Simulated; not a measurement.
input.yaml

```yaml
crystal:
  lattice:
    - [5.2064103943, 0.0, 0.0]
    - [-2.6032051971, 4.508883664, 0.0]
    - [0.0, 0.0, 17.18258148]
  atoms:
    - { symbol: Rb, position: [0.0, 0.0, 0.0] }
    - { symbol: Rb, position: [0.0, 0.0, 0.5] }
    - { symbol: Rb, position: [0.3333333333, 0.6666666667, 0.25] }
    - { symbol: Rb, position: [0.6666666667, 0.3333333333, 0.75] }
hamiltonian:
  xc: rpbe
  pseudopotentials:
    kind: paw
    paw:
      Rb: "pseudopotentials/Rb.paw"
basis:
  ecutwfc: 420
  fft_grid_basis: typed
kpoints:
  mp_grid: { grid: [8, 8, 2], shift: [0, 0, 0] }
magnetization:
  spin_polarized: false
scf:
  occupations: { method: fermi_dirac, width: 0.1 }
  lower_state_search: "off"
output:
  stress: true
  write_density: true
  write_potential: true
  elf: true
  volumetric_format: npy
```

Output

```
Engine: dft, aarch64-unknown-linux-gnu
Pseudopotentials: kind: paw
Pseudopotential: Rb, paw, valence charge 9, recommended cutoff 420 eV (normal) 
Functional definition: RPBE
  parameter kappa = 0.804
  parameter beta = 0.06672455060314922
  exchange = rpbe_x(kappa = kappa, mu = beta*pi^2/3)
  correlation = pbe_c(beta = beta)
Crystal: 4 atoms, lattice volume = 403.363 Å³
Basis set: ecut = 420 eV, 7863 PW (Γ)
Bands: 22, of which v1, the nominal top of the filled ones, is band 18 counted from 1 (17 counted from 0)
Symmetry: 24 space group operations
Space group: P63/mmc (ITA 194), of the structure as read, at distance tolerance 7.4e-5 Å
k-points: 20 of 128
Non-local potential: Rb, projectors of the file, l = 0: 3, l = 1: 2, l = 2: 2
PAW form: soft (Blöchl's): semilocal exchange-correlation on the pseudo side does not see the compensation charge
PAW frozen core: Rb, regenerated for the run's functional, and the local potential with it (the file was generated under x = pbe(κ = 0.804, μ = 0.2195149727645171), c = pbe(β = 0.06672455060314922))
PAW one-centre angular grid: Rb, 110 points (default); XC on 64 Gauss nodes
Initial density: superposition of atomic densities (neutral atoms: chi_scale 0, normalization atom), corrected by the library's trained network
Initial wavefunctions: pseudopotential atomic-orbital guess
Functional: x = rpbe, c = pbe(β = 0.06672455060314922)
SCF iter   1: F=—  HF=-13096.581508 eV  |F-HF|=—  |Δ(HF+E_count)|=         —  Δρ=9.32e-4  dr2=2.40e-3  ethr=1.77e-3  ⟨swp⟩=7.7  Hψ=2086  notcnv=0
SCF iter   2: F=—  HF=-13096.583188 eV  |F-HF|=—  |Δ(HF+E_count)|=   1.68e-3  Δρ=6.56e-4  dr2=1.14e-3  ethr=6.66e-6  ⟨swp⟩=2.8  Hψ=1082  notcnv=0
SCF iter   3: F=—  HF=-13096.583907 eV  |F-HF|=—  |Δ(HF+E_count)|=   7.19e-4  Δρ=2.06e-4  dr2=1.28e-4  ethr=3.17e-6  ⟨swp⟩=2.1  Hψ=526  notcnv=0
SCF iter   4: F=—  HF=-13096.583931 eV  |F-HF|=—  |Δ(HF+E_count)|=   2.37e-5  Δρ=1.18e-4  dr2=7.10e-5  ethr=3.55e-7  ⟨swp⟩=1.1  Hψ=441  notcnv=0
SCF iter   5: F=—  HF=-13096.584058 eV  |F-HF|=—  |Δ(HF+E_count)|=   1.26e-4  Δρ=3.07e-5  dr2=1.01e-5  ethr=1.97e-7  ⟨swp⟩=1.9  Hψ=485  notcnv=0
SCF iter   6: F=—  HF=-13096.584060 eV  |F-HF|=—  |Δ(HF+E_count)|=   1.89e-6  Δρ=1.83e-5  dr2=1.44e-6  ethr=2.80e-8  ⟨swp⟩=2.1  Hψ=549  notcnv=0
SCF iter   7: F=—  HF=-13096.584060 eV  |F-HF|=—  |Δ(HF+E_count)|=   2.57e-7  Δρ=3.61e-6  dr2=1.66e-7  ethr=4.00e-9  ⟨swp⟩=1.9  Hψ=503  notcnv=0
SCF iter   8: F=-13096.584060 eV  HF=-13096.584060 eV  |F-HF|=4.41e-9  |Δ(HF+E_count)|=   5.49e-8  Δρ=4.51e-6  dr2=9.41e-8  ethr=2.78e-10  ⟨swp⟩=10.4  Hψ=3249  notcnv=0
SCF 1 converged in 8 iterations: F = -13096.584060 eV  dr2 = 9.41e-8
SCF converged after 8 iterations
Free energy (F): -13096.584060 eV
Harris-Foulkes:  -13096.584060 eV  (|F-HF|=4.41e-9)
Internal energy: -13096.462336 eV  (E = F + TS)
E sigma→0 (E₀):  -13096.523198 eV
Entropy (-TS):   -0.121724 eV (-30.431 meV/atom)
Fermi energy:    1.646660 eV
--- Per-component energies (eV) ---
  E_band       = -489.316049
  E_kinetic    = 762.974718
  E_local      = -2915.334388  (includes V_loc(G=0)·N_el)
  E_nonlocal   = 689.429115
  E_hartree    = 829.737106
  E_xc         = -519.484031
  E_vxc        = -541.206830  (∫ρ·V_xc dr)
  E_paw        = -10496.037098  (= ΣΔE_a)
  E_vpaw       = -144.657667  (= ΣTr[D̂ρ^β])
  E_aug_tail   = -0.000003  (compensation charges beyond the density's cutoff)
  E_ewald      = -1447.483378
  E_core_change = -0.264377  (= ΣΔE_core)
  E_smearing   = -0.121724  (= −TS)
  E_closure    = -0.000000  (closes the sum)
  Σ components = -13096.584060   (vs F -13096.584060, Δ=0.00e0)
--- Stress (GPa, compression-positive) ---
        0.028603       0.000000       0.000000
        0.000000       0.028603       0.000000
        0.000000       0.000000      -0.020293
  P = ⅓ Tr σ = 0.0123 GPa (0.123 kbar)
--- Band table (eV; the first three rows and the last of 20) ---
  k-point 0: bands = ["-27.3482", "-27.3473", "-27.3469", "-27.3461", "-11.4726", "-11.4427", "-11.4417", "-11.4197", "-11.4197", "-11.4155", "-11.4155", "-11.4154", "-11.4154", "-11.4113", "-11.4113", "-11.4112", "-0.1659", "0.4373", "0.4378", "1.8109", "2.2033", "3.8747"]
  k-point 1: bands = ["-27.3479", "-27.3479", "-27.3464", "-27.3464", "-11.4638", "-11.4638", "-11.4203", "-11.4203", "-11.4184", "-11.4184", "-11.4184", "-11.4184", "-11.4125", "-11.4125", "-11.4125", "-11.4125", "-0.0106", "-0.0106", "1.1238", "1.1238", "2.9617", "2.9617"]
  k-point 2: bands = ["-27.3479", "-27.3471", "-27.3467", "-27.3459", "-11.4696", "-11.4436", "-11.4428", "-11.4268", "-11.4219", "-11.4211", "-11.4208", "-11.4185", "-11.4173", "-11.4172", "-11.4126", "-11.4123", "-0.0246", "0.5706", "0.5711", "1.9639", "2.2598", "3.8895"]
  k-point 19: bands = ["-27.3457", "-27.3457", "-27.3452", "-27.3452", "-11.4631", "-11.4631", "-11.4590", "-11.4590", "-11.4481", "-11.4481", "-11.4420", "-11.4420", "-11.4302", "-11.4302", "-11.4253", "-11.4253", "2.2380", "2.2380", "2.2953", "2.2953", "2.8567", "2.8567"]
```

Cost: the RPBE equation of state behind this (4 atoms in its input) took 9.4 s (wall time) on 2 threads of Arm Neoverse N1. The host was shared with other jobs. The program was a development build.
